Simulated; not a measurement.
All numbers below come from an electronic-structure code, DFT PBE, scalar-relativistic, plane waves, PAW. All cells share a 420 eV cutoff and Γ-centred k meshes spaced at most about 0.3 Å⁻¹ (about 0.25 or finer for metals, 2π included). No spin polarisation.

Temperature and zero-point effects are left out.

Compare these two cells of BeBr₃F₄, each relaxed at this level.

1.

```cif
data_structure
_symmetry_space_group_name_H-M 'P2/m'
_symmetry_Int_Tables_number 10
_cell_length_a 7.1734
_cell_length_b 2.7035
_cell_length_c 9.3382
_cell_angle_alpha 90.000
_cell_angle_beta 104.429
_cell_angle_gamma 90.000
_cell_volume 175.38
loop_
_atom_site_label
_atom_site_type_symbol
_atom_site_symmetry_multiplicity
_atom_site_Wyckoff_symbol
_atom_site_fract_x
_atom_site_fract_y
_atom_site_fract_z
_atom_site_occupancy
Be1 Be 1 h 0.50000 0.50000 0.50000 1
Br1 Br 1 d 0.50000 0.00000 0.00000 1
Br2 Br 1 b 0.00000 0.50000 0.00000 1
Br3 Br 1 c 0.00000 0.00000 0.50000 1
F1 F 2 m 0.19827 0.00000 0.39804 1
F2 F 2 n 0.54522 0.50000 0.36262 1
```

2.

```cif
data_structure
_symmetry_space_group_name_H-M 'P2/m'
_symmetry_Int_Tables_number 10
_cell_length_a 6.5069
_cell_length_b 3.3472
_cell_length_c 6.6582
_cell_angle_alpha 90.000
_cell_angle_beta 98.291
_cell_angle_gamma 90.000
_cell_volume 143.50
loop_
_atom_site_label
_atom_site_type_symbol
_atom_site_symmetry_multiplicity
_atom_site_Wyckoff_symbol
_atom_site_fract_x
_atom_site_fract_y
_atom_site_fract_z
_atom_site_occupancy
Be1 Be 1 e 0.50000 0.50000 0.00000 1
Br1 Br 1 a 0.00000 0.00000 0.00000 1
Br2 Br 1 h 0.50000 0.50000 0.50000 1
Br3 Br 1 c 0.00000 0.00000 0.50000 1
F1 F 2 n 0.40131 0.50000 0.77783 1
F2 F 2 m 0.68541 0.00000 0.95186 1
```

Task: Which is lower in energy, and by how much?

Result: Cell 1 is lower, by 75 meV/atom. Cell 1 has space group P2/m (No. 10), 21.9 Å³/atom and no gap on its mesh; cell 2 has space group P2/m (No. 10), 17.9 Å³/atom and no gap. Counting F atoms around Be and Br (those within 1.25 times the shortest such distance or 1.15 times the sum of covalent radii; a plus sign parts nearer from farther groups; the shortest distance is added where it is long for a bond; a slash parts the counts of unlike sites), cell 1 has Be 2, Br 2/4 from 3.6 Å/4+2 from 3.9 Å and cell 2 has Be 2, Br 2/4+4 from 3.4 Å. In cell 1, Be has 2 F at 1.40 Å; around Br on its first site lie 2 Br at 2.70 Å; around F on its first site lies 1 Br at 1.90 Å; 3 more sites not described. In cell 2, Be is surrounded by 2 F at 1.53 Å and 4 F at 2.11 Å; Br on its first site is surrounded by 2 F at 2.03 Å and 4 Br at 3.33–3.35 Å; F on its first site has 1 Be at 1.53 Å, 1 Br at 2.04 Å, 4 F at 2.58–2.63 Å, 1 F at 3.05 Å, 2 F at 3.35 Å, 2 Br at 3.41 Å and 2 Br at 3.59 Å; 3 more sites not described. Both come from invented guesses. The lowest form computed isn't among them: it has space group Pm (No. 6), 23.4 Å³/atom and lies 156 meV/atom below the best shown.

Weakly bound directions are ill-defined at this level, which has no dispersion term (P2/m at 21.9 Å³/atom, P2/m at 17.9 Å³/atom), and this can change margins and order among such cells. In P2/m at 21.9 Å³/atom, P2/m at 17.9 Å³/atom an odd number of electrons in the primitive cell allows no gap without spin; a larger cell or a magnetic state could open one. Cells relaxed within their symmetry can be saddle points. Some structure types and database cells were kept out of the candidates from the start, so a known form may be missing.
